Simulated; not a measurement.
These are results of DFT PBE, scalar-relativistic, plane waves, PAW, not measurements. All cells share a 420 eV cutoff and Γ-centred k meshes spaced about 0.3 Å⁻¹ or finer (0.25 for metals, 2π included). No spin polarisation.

These are static total energies at zero pressure.

Two forms of Zr₂Nb₂F₃ were relaxed alike.

1. Space group R-3m (No. 166), trigonal, a = 4.894 Å, c = 14.730 Å. Zr on its first site is surrounded by 6 F at 2.83 Å and 6 Nb at 2.87 Å; around Zr on its second site lie 6 F at 2.45 Å, 2 Nb at 2.95 Å and 6 Nb at 3.44 Å; around Nb lie 3 F at 2.42 Å, 4 Zr at 2.87–2.95 Å, 3 Nb at 2.99 Å and 3 Zr at 3.44 Å; around F lie 2 Nb at 2.42 Å, 4 F at 2.45 Å, 2 Zr at 2.45 Å and 2 Zr at 2.83 Å.

2. Space group P-3m1 (No. 164), trigonal, a = 3.702 Å, c = 9.268 Å. Zr is surrounded by 3 F at 2.22 Å, 3 F at 2.82 Å, 3 Nb at 2.89 Å, 1 F at 3.10 Å and 1 Nb at 3.63 Å; Nb has 1 F at 2.53 Å, 3 Nb at 2.72 Å, 3 Zr at 2.89 Å and 1 Zr at 3.63 Å; F on a site of symmetry 3m is surrounded by 3 Zr at 2.22 Å, 3 F at 2.48 Å and 1 Nb at 2.53 Å; F on a site of symmetry -3m has 6 F at 2.48 Å and 6 Zr at 2.82 Å.

Task: Which form is favoured at zero pressure, and by what margin per atom?

Result: Cell 1 is lower, by 76 meV/atom. Cell 1 has space group R-3m (No. 166), 14.5 Å³/atom and no gap on its mesh; cell 2 has space group P-3m1 (No. 164), 15.7 Å³/atom and no gap. Counting F atoms around Nb and Zr (those within 1.25 times the shortest such distance or 1.15 times the sum of covalent radii; the shortest distance is added where it is long for a bond; a slash parts the counts of unlike sites), cell 1 has Zr 6/6 from 2.8 Å, Nb 3 and cell 2 has Zr 3, Nb 1. The denser one is the lower, and pressure would at first widen the difference. Both come from trial cells of a structure search, whose lowest cell (I4/mmm, 15.3 Å³/atom) lies 0.36 eV/atom below the lower of the two.

In R-3m, P-3m1 an odd number of electrons in the primitive cell allows no gap without spin; a larger cell or a magnetic state could open one. A magnetic state wasn't ruled out in cells without spin, among them P-3m1. With atoms moved at random, cell 2 (by 0.43 eV/atom) fell into a lower structure. Cell 1 had no clear such test and can be a saddle point. Some types were kept out of the candidates beforehand, so the set may lack a known form.

Cost: 3 of the runs behind this (PBE cell relaxation; inputs of 7 atoms) took 1.9 to 5.8 min of wall time each, on one thread of Intel Xeon Platinum 8375C (Ice Lake). Launch command: `dft run input.yaml --threads 1 --pin off --max-ram 2560MiB --backend cpu --events-out ev --progress --plain --runs-dir out`. The hosts were shared with other jobs. The program was a development build.
